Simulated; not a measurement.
## Calculated with an electronic-structure code: KCl, settings compared

The command:

```bash
dft run input.yaml --threads 1 --pin off --max-ram 2560MiB --backend cpu --events-out ev --progress --plain --runs-dir out
```

Input:

```yaml
crystal:
  lattice:
    - [-0.005607, 3.14319269, 3.18198031]
    - [3.13674635, 0.02781185, 3.14856146]
    - [3.12943151, 3.10246001, 0.03512568]
  atoms:
    - { symbol: K, position: [0.933854, 0.042274, 0.008761] }
    - { symbol: Cl, position: [0.504689, 0.466177, 0.485919] }
kpoints:
  mp_grid: { grid: [5, 5, 5], shift: [0.5, 0.0, 0.5] }
magnetization:
  spin_polarized: false
scf:
  occupations: { method: fermi_dirac }
hamiltonian:
  pseudopotentials: { kind: paw }
  xc: r2scan
basis:
  ecutwfc: 500
output:
  forces: true
  stress: true
  eigenvalues: true
  write_density: true
  write_potential: true
  elf: true
  volumetric_format: npy
```

Origin of the cell: a known structure type with other elements, at an estimated volume, so it need not be a known compound.

The smearing width isn't typed, so it takes its default of 0.1 eV.

Output of this run (shortened):

```
Pseudopotentials: kind: paw
Pseudopotential: K, paw, valence charge 9, recommended cutoff 500 eV (meta_gga), K.paw
Pseudopotential: Cl, paw, valence charge 7, recommended cutoff 500 eV (meta_gga), Cl.paw
Functional definition: r2SCAN
  exchange = r2scan_x(k0 = k0, k1 = k1, a1 = a1)
  correlation = r2scan_c
Crystal: 2 atoms, lattice volume = 61.368 Å³
Basis set: ecut = 500 eV, 1519 PW (Γ), exchange–correlation on 144×144×144 points (64 copies of the dense FFT grid, shifted against one another)
Bands: 12, of which v1, the nominal top of the filled ones, is band 8 counted from 1 (7 counted from 0)
Symmetry: 1 space group operations
Space group: P1 (ITA 1), of the structure as read, at distance tolerance 3.9e-5 Å
[… 7 lines left out …]
Initial density: superposition of atomic densities (neutral atoms: chi_scale 0, normalization atom), corrected by the library's trained network
Functional: x = r2scan, c = r2scan; τ floored in thin density (d = 2e-4 eV/Å³)
SCF iter   1: F=—  HF=-2630.350498 eV  Δρ=3.87e-3  dr2=4.73e-3  dr2_τ=1.94e-3
SCF iter   2: F=—  HF=-2630.369817 eV  Δρ=1.64e-3  dr2=6.21e-4  dr2_τ=6.16e-5
SCF iter   3: F=—  HF=-2630.369936 eV  Δρ=3.79e-4  dr2=3.03e-5  dr2_τ=6.20e-6
SCF iter   4: F=—  HF=-2630.369951 eV  Δρ=5.21e-5  dr2=8.94e-7  dr2_τ=5.21e-7
SCF iter   5: F=-2630.369951 eV  HF=-2630.369951 eV  Δρ=8.62e-6  dr2=2.02e-8  dr2_τ=5.31e-9
SCF iter   6: F=-2630.369951 eV  HF=-2630.369951 eV  Δρ=2.61e-6  dr2=3.27e-9  dr2_τ=4.61e-10
SCF 1 converged in 6 iterations: F = -2630.369951 eV  dr2 = 3.27e-9
SCF converged after 6 iterations
Free energy (F): -2630.369951 eV
Harris-Foulkes:  -2630.369951 eV  (|F-HF|=9.62e-10)
Internal energy: -2630.369951 eV  (E = F + TS)
E sigma→0 (E₀):  -2630.369951 eV
Fermi energy:    3.733008 eV
--- Per-component energies (eV) ---
  E_band       = -140.753492
  E_kinetic    = 416.400040
  E_local      = -835.111388  (includes V_loc(G=0)·N_el)
  E_nonlocal   = 40.893703
  E_hartree    = 280.898862
  E_xc         = -239.114885
  E_vxc        = -322.606756  (∫ρ·V_xc dr)
  E_paw        = -1454.495349  (= ΣΔE_a)
  E_vpaw       = -20.542599  (= ΣTr[D̂ρ^β])
  E_aug_tail   = 0.000035  (compensation charges beyond the density's cutoff)
  E_vtau       = 18.416258  (kinetic-family band-sum trace: ∫τ·v_τ [+ j·A + Jᵃ·Aᵃ] dr)
  E_ewald      = -839.508378
  E_core_change = -0.332592  (= ΣΔE_core)
  E_smearing   = -0.000000  (= −TS)
  Σ components = -2630.369951   (vs F -2630.369951, Δ=0.00e0)
--- Forces (eV/Å), atoms counted from 1 ---
  atom   1  K     -0.596818     0.235617    -0.012510
  atom   2  Cl     0.596804    -0.235579     0.012494
  max |Σ_I F_I| component: 3.86e-5 eV/Å
--- Stress (GPa, compression-positive) ---
        2.944326       0.428191      -0.038081
        0.428191       1.039539      -0.117405
       -0.038081      -0.117405      -0.131221
  P = ⅓ Tr σ = 1.2842 GPa (12.842 kbar)
```

The same input was run again with these changes:

1. `hamiltonian.xc` r2scan → pbesol
2. `kpoints.mp_grid.grid` [5, 5, 5] → [4, 4, 4]
3. `basis.ecutwfc` 500 → "22.0 Ry"
4. `crystal.atoms` misspelt as Atoms; `scf.max_iter` default → 100

```csv
run,end,SCF iterations,P (GPa),max force component (eV/Å),moment (μB),ΔE(σ→0) (meV/atom)
base,converged,6,1.28,0.597,–,0
1,converged,6,0.75,0.502,–,–
2,converged,6,1.28,0.597,–,-0.03
3,converged,6,1.29,0.598,–,13.04
4,input refused,0,–,–,–,–
```

Energies are compared only where functional, datasets, charge and starting cell are the same.

Not properties of the system: run 3 (too coarse or loose: `basis.ecutwfc` = "22.0 Ry").

Run 3: the cutoff lies below the datasets' advice.

The base run took 7.7 s on 1 thread of Intel(R) Xeon(R) 6975P-C (Granite Rapids) (shared host), peak memory 0.67 GiB, from the program's own first density.
